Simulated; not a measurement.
This input for ThCr2Si2-type LuNi2Si2 was spoiled on purpose:

```yaml
crystal:
  lattice:
    - [-1.9565353979, 1.9565353979, 4.7580570261]
    - [1.9565353979, -1.9565353979, 4.7580570261]
    - [1.9565353979, 1.9565353979, -4.7580570261]
  atoms:
    - { symbol: Lu, position: [0.0, 0.0, 0.0] }
    - { symbol: Ni, position: [0.75, 0.25, 0.5], spin: 0.8, spin_axis: [0.0, 0.0, 1.0] }
    - { symbol: Ni, position: [0.25, 0.75, 0.5], spin: 0.8, spin_axis: [0.0, 0.0, 1.0] }
    - { symbol: Si, position: [0.3753746046, 0.3753746046, 0.0] }
    - { symbol: Si, position: [0.6246253954, 0.6246253954, 0.0] }
basis:
  ecutwfc: 420
  ecutrho_ratio: 4
kpoints:
  mp_grid: { grid: [1, 1, 1] }
hamiltonian:
  xc: pbe
scf:
  occupations: { method: gaussian, width: 0.05 }
  max_iter: 60
output:
  forces: true
  stress: true
magnetization:
  noncollinear: true
  spin_orbit: true
```

Launched as:
```sh
dft run input.yaml --threads 4 --pin off --max-ram 8192MiB --backend cpu --events-out ev --progress --plain --runs-dir out
```

What the program printed:

```
Warning: output.stress: scf.convergence.dr2_threshold = 1e-7 eV (the SCF's general default) is looser than the 5e-10 eV advised for a printed stress (1e-10 eV for each atom of the cell: 5). What an SCF threshold leaves in a stress goes as its square root, and in the free energy as the threshold itself, and one threshold admits the most on a small cell: of the crystals measured, under no hybrid fun
```

SCF trace (energy estimate counted from the last row):
| iteration | ΔE (eV) | density residual (eV) | M (μB) |
| --- | --- | --- | --- |
| 1 | -0.553 | 1.18e1 | 1.00e0 |
| 2 | -0.885 | 1.13e1 | 1.93e-1 |
| 3 | 0.108 | 2.26e0 | 6.78e-1 |
| 4 | 0.128 | 3.67e0 | 1.00e0 |
| 5 | 0.339 | 6.67e-1 | 1.00e0 |
| 6 | 0.188 | 4.60e-1 | 1.00e0 |
| 7 | 0.120 | 1.15e-1 | 1.00e0 |
| 8 | 0.073 | 4.82e-2 | 1.00e0 |
| 9 | 0.040 | 7.39e-2 | 1.00e0 |
| 10 | 0.025 | 1.38e-2 | 1.00e0 |
| 11 | 2.7e-05 | 7.86e-2 | 1.00e0 |
| … | … | … | … |
| 17 | 0.000 | 2.07e-7 | 1.00e0 |
| 18 | 0.000 | 1.06e-7 | 1.00e0 |
| 19 | 0.000 | 7.45e-9 | 1.00e0 |
| 20 | 0.000 | 2.61e-10 | 1.00e0 |

```
SCF 1 converged in 20 iterations: F = -27700.915189 eV  dr2 = 2.61e-10
SCF converged after 20 iterations
Magnetization: |M| = 1.0005 μB,  M = (+0.0000, +0.0000, +1.0005) μB
Absolute magnetization: 1.2100 μB (∫|m|, with the PAW one-centre terms)
  site 0: m = ( 0.0000,  0.0000, +0.3485) μB, |m| = 0.3485 μB  (R = 1.24 Å)
  site 1: m = (+0.0000, +0.0000, -0.0176) μB, |m| = 0.0176 μB  (R = 0.95 Å)
  site 2: m = (+0.0000,  0.0000, -0.0176) μB, |m| = 0.0176 μB  (R = 0.95 Å)
  site 3: m = (+0.0000,  0.0000, +0.0032) μB, |m| = 0.0032 μB  (R = 0.95 Å)
  site 4: m = (+0.0000,  0.0000, +0.0032) μB, |m| = 0.0032 μB  (R = 0.95 Å)
Free energy (F): -27700.915189 eV
E sigma→0 (E₀):  -27700.915189 eV
Fermi energy:    14.982437 eV
--- Forces (eV/Å), atoms counted from 1 ---
  atom   1  Lu     0.00000000     0.00000000     0.00000000
  atom   2  Ni     0.00000000     0.00000000     0.00000000
  atom   3  Ni     0.00000000     0.00000000     0.00000000
  atom   4  Si     0.00000000     0.00000000    -4.05683513
  atom   5  Si     0.00000000     0.00000000     4.05683513
--- Stress (GPa, compression-positive) ---
        1.111556       0.000000       0.000000
        0.000000       1.111556       0.000000
        0.000000       0.000000       7.689558
  P = ⅓ Tr σ = 3.3042 GPa (33.042 kbar)
```

Q: What is wrong with it?

A: One k-point for a small cell. Against the sound input: kpoints.mp_grid.grid: [10, 10, 10] → [1, 1, 1] (the cap on iterations is only a precaution).

The run converged all the same, so nothing but a comparison shows the fault. Its energy lies 889 meV/atom from the sound one. Cost: 3.5 s on 4 threads of Intel(R) Xeon(R) 6975P-C (Granite Rapids), with other jobs on the host, peak memory 0.63 GiB. The run before the change (PBE with spin–orbit coupling, 420 eV, 10×10×10 mesh) gave:

```tsv
run	P (GPa)	gap on the mesh (eV)	cell moment (μB)	largest force component (eV/Å)
sound	0.0	metal	0.00	0.008
spoiled	3.3	0.59	1.00	4.057
```

The two runs also differ in their start: the sound one had the moments 0.00, 0.05, 0.05, 0.00, 0.00 μB typed, and went on from the state of an earlier run.

The start was a prototype's sites filled with these elements; the Crystallography Open Database holds the compound in this structure.

Of that run: The starting moments died out; a magnetic state reached from other starts isn't excluded.
